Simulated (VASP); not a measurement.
A run of VASP 6.6.1 is set up as follows.

File INCAR:

```
  PREC = Accurate
  ENCUT = 520
  EDIFF = 1E-6
  ISMEAR = 0
  SIGMA = 0.05
  LREAL = False
  LASPH = True
  NELM = 80
  ALGO = Normal
  ISIF = 2
  LWAVE = False
  LCHARG = False
  ISPIN = 2
  MAGMOM = 1 -0.5 0 0 0 0
  LORBIT = 11
  LMAXMIX = 4
  LDAU = True
  LDAUTYPE = 2
  LDAUL = 2 -1
  LDAUU = 4 0
  LDAUJ = 0 0
  LDAUPRINT = 1
  GGA = PS
  NBANDS = 39
```

The input KPOINTS:

```
Automatic mesh
0
Gamma
  5 5 5
```

File POSCAR:

```
MoSe2
1.0
    6.3034817800      3.1517408900      3.1517408900
    3.1517408900      6.3034817800      3.1517408900
    3.1517408900      3.1517408900      6.3034817800
Mo Se
2 4
Direct
    0.0000000000      0.0000000000      0.0000000000
    0.5000000000      0.5000000000      0.5000000000
    0.1250000000      0.1250000000      0.1250000000
    0.6250000000      0.6250000000      0.6250000000
    0.3750000000      0.3750000000      0.3750000000
    0.8750000000      0.8750000000      0.8750000000
```

Potentials or basis: VASP PAW PBE potentials, release 64 (Mo_sv, Se).

Command:

```console
$ cat potpaw_PBE.64/Mo_sv/POTCAR potpaw_PBE.64/Se/POTCAR > POTCAR
$ mpirun -np 1 vasp_std > vasp.out
```

Q: What does it give for the pressure?

A: 0.6 GPa.

Q: Predict the band gap on the k mesh.

A: 0.09 eV.

Q: What does it give for the net moment?

A: 0.00 μB per cell.

Eigenvalues of the final occupation matrices:
```tsv
site	spin	trace	eigenvalues
site 1 d	1	2.99	0.41 0.47 0.47 0.82 0.82
site 1 d	2	0.79	0.04 0.04 0.23 0.23 0.25
site 2 d	1	0.79	0.04 0.04 0.23 0.23 0.25
site 2 d	2	2.99	0.41 0.47 0.47 0.82 0.82
```

Caveat: the PAW data sets were made with another functional, which shifts forces and pressure a little; an odd mesh through Γ misses points on the zone boundary, where band edges often lie.

Run time: the PBEsol+U single point behind this (6 atoms in its input) took 4.2 min (wall time) on one MPI rank of Intel Xeon 6975P-C (Granite Rapids). The host was shared with other jobs.
